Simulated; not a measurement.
# K2S: properties at the relaxed cell

One table from this session's results is given with a row withheld; the runs are named, their logs left out.

Method: DFT PBE, scalar-relativistic, plane waves, PAW.

## Starting point

Symmetry: Fm-3m, No. 225, cubic system. The conventional cell has a = 7.461 Å, b = 7.461 Å, c = 7.461 Å, α = 90.00°, β = 90.00°, γ = 90.00°. Around K (site symmetry -43m) lie 4 S at 3.23 Å. S (site symmetry m-3m) is surrounded by 8 K at 3.23 Å.

As a file:

```
CELL_PARAMETERS angstrom
0.00000 3.73063 3.73063
3.73063 0.00000 3.73063
3.73063 3.73063 0.00000
ATOMIC_POSITIONS crystal
K 0.25000 0.25000 0.25000
K 0.75000 0.75000 0.75000
S 0.00000 0.00000 0.00000
```

It is the result of an earlier relaxation at this level (volume 34.61 Å³/atom; gap on the mesh: 2.32 eV).

The first run:

The input, input.yaml:

```yaml
crystal:
  lattice:
    - [0.0, 3.6929446103, 3.6929446103]
    - [3.6929446103, 0.0, 3.6929446103]
    - [3.6929446103, 3.6929446103, 0.0]
  atoms:
    - { symbol: K, position: [0.25, 0.25, 0.25] }
    - { symbol: K, position: [0.75, 0.75, 0.75] }
    - { symbol: S, position: [0.0, 0.0, 0.0] }
basis:
  ecutwfc: 420
kpoints:
  mp_grid: { grid: [6, 6, 6] }
hamiltonian:
  xc: pbe
scf:
  occupations: { method: gaussian, width: 0.02 }
output:
  forces: true
  stress: true
  eigenvalues: true
```

Started as:

```console
$ dft run input.yaml --threads 1 --pin off --max-ram 2560MiB --backend cpu --events-out ev --progress --plain --runs-dir out
```

Among the steps run: Point at V/V0 = 0.97; Point at V/V0 = 1.03; Volume × 0.94; The cell scaled to 1.06 of its volume; Volume × 0.91; Point at V/V0 = 1.10; Point at V/V0 = 0.88.

One table of the session follows, with a row left open; its other results are not shown here.

| volume (Å³/atom) | energy above the lowest point (meV/atom) | pressure (GPa) | gap on the mesh (eV) |
| --- | --- | --- | --- |
| 30.461 | 36.1 | 3.11 | 2.65 |
| 31.499 | 19.2 | 2.14 | 2.57 |
| 32.537 | 8.1 | 1.31 | 2.48 |
| 33.576 | ? | ? | ? |
| 34.614 | 0.0 | 0.01 | 2.32 |
| 35.653 | 1.6 | -0.50 | 2.25 |
| 36.691 | 6.3 | -0.93 | 2.18 |
| 38.076 | 16.4 | -1.41 | 2.09 |

Q: Estimate the row for volume (Å³/atom) = 33.576 from the others.

Worked estimate for «energy above the lowest point (meV/atom)». A straight line through the neighbours (32.537, 8.1) and (34.614, 0.0) gives 8.1 + (0.0 − 8.1) × (33.576 − 32.537) / (34.614 − 32.537) = 4.0; a parabola fitted to 4 rows on both sides gives 1.9.

As computed: energy above the lowest point (meV/atom): 2.0; pressure (GPa): 0.61; gap on the mesh (eV): 2.40. In «energy above the lowest point (meV/atom)» the line misses by +2.0 and the parabola by -0.1.

Limits of these values: The absorption edge (2.6 eV along x) is to be set beside the least direct gap on the SCF mesh, 2.50 eV; the indirect gap of 2.32 eV gives no absorption without phonons.

Cost: 9 of the runs behind this (inputs of 3 atoms) needed 1.4 to 22 s of wall time each (median 1.9 s), on one thread (processor not recorded). Of these: PBE single point (7 runs), 1.4 to 2.1 s each; PBE cell relaxation, 6.2 s. Each time covers all that its run computed. The program was a development build.
